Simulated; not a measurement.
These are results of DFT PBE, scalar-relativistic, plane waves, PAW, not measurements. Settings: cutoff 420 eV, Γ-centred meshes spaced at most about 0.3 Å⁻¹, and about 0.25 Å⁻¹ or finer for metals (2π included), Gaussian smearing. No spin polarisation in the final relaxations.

These are static total energies at zero pressure.

Two forms of Mg3SiN were relaxed alike.

A. Space group P6/mmm (No. 191), hexagonal, a = 5.923 Å, c = 3.437 Å. Mg has 2 Si at 2.96 Å, 4 Mg at 2.96 Å, 4 N at 3.42 Å and 2 Mg at 3.44 Å; Si has 2 N at 1.72 Å and 6 Mg at 2.96 Å; N is surrounded by 2 Si at 1.72 Å, 12 Mg at 3.42 Å and 2 N at 3.44 Å.

B. Space group P4/mmm (No. 123), tetragonal, a = 5.740 Å, c = 3.338 Å. Mg on a site of symmetry mmm has 2 Mg at 2.87 Å, 2 N at 2.87 Å, 4 Si at 3.32 Å and 2 Mg at 3.34 Å; around Mg on a site of symmetry 4/mmm lie 4 Mg at 2.87 Å and 2 Mg at 3.34 Å; Si has 2 N at 1.67 Å, 8 Mg at 3.32 Å and 2 Si at 3.34 Å; N has 2 Si at 1.67 Å and 4 Mg at 2.87 Å.

Question: Which would you expect to be lower, and how large is the difference?

Answer: A is lower, by 87 meV/atom. A has space group P6/mmm (No. 191), 20.9 Å³/atom and no gap on its mesh; B has space group P4/mmm (No. 123), 22.0 Å³/atom and no gap. The denser one is the lower, and pressure would at first widen the difference. Even the lower one lies +0.40 eV/atom against the reference forms of the elements (uncorrected), so neither is stable at this level. Both come from invented guesses. A third cell relaxed alike, in Pm-3m, lies 0.73 eV/atom below the lower of the two.

A magnetic state wasn't ruled out in cells without spin, among them P6/mmm. Cells relaxed within their symmetry can be saddle points.

Both forms are built on straight, alternating Si–N chains along c, and this probably explains their poor energies. The chains satisfy the strong Si–N bond but leave nitrogen without close magnesium neighbours: even the 2.87 Å contact in B is far beyond a normal Mg–N bond, so much of the ionic stabilisation expected of a magnesium nitride is lost. A's advantage probably comes from its Mg–Si contacts, which at 2.96 Å are stretched but much shorter than the 3.32 Å in B. Better packing and lower energy would then share a cause, rather than density itself deciding the order.

The much lower Pm-3m cell fits this picture if it is an antiperovskite with nitrogen inside a magnesium octahedron. The missing gap says little about bonding, since each primitive cell holds one formula unit with an odd number of valence electrons, which forces a metal when spins are paired. Although the Pm-3m cell falls below the elements, its stability against decomposition into binary nitrides and silicides remains untested.

Cost: 3 of the runs behind this (PBE cell relaxation; inputs of 5 atoms) needed 23 to 56 s of wall time each, on one thread of Intel Xeon Platinum 8488C (Sapphire Rapids). Launch command: `dft run input.yaml --threads 1 --pin off --max-ram 2560MiB --backend cpu --events-out ev --progress --plain --runs-dir out`. The hosts were shared, and the program was a development build.
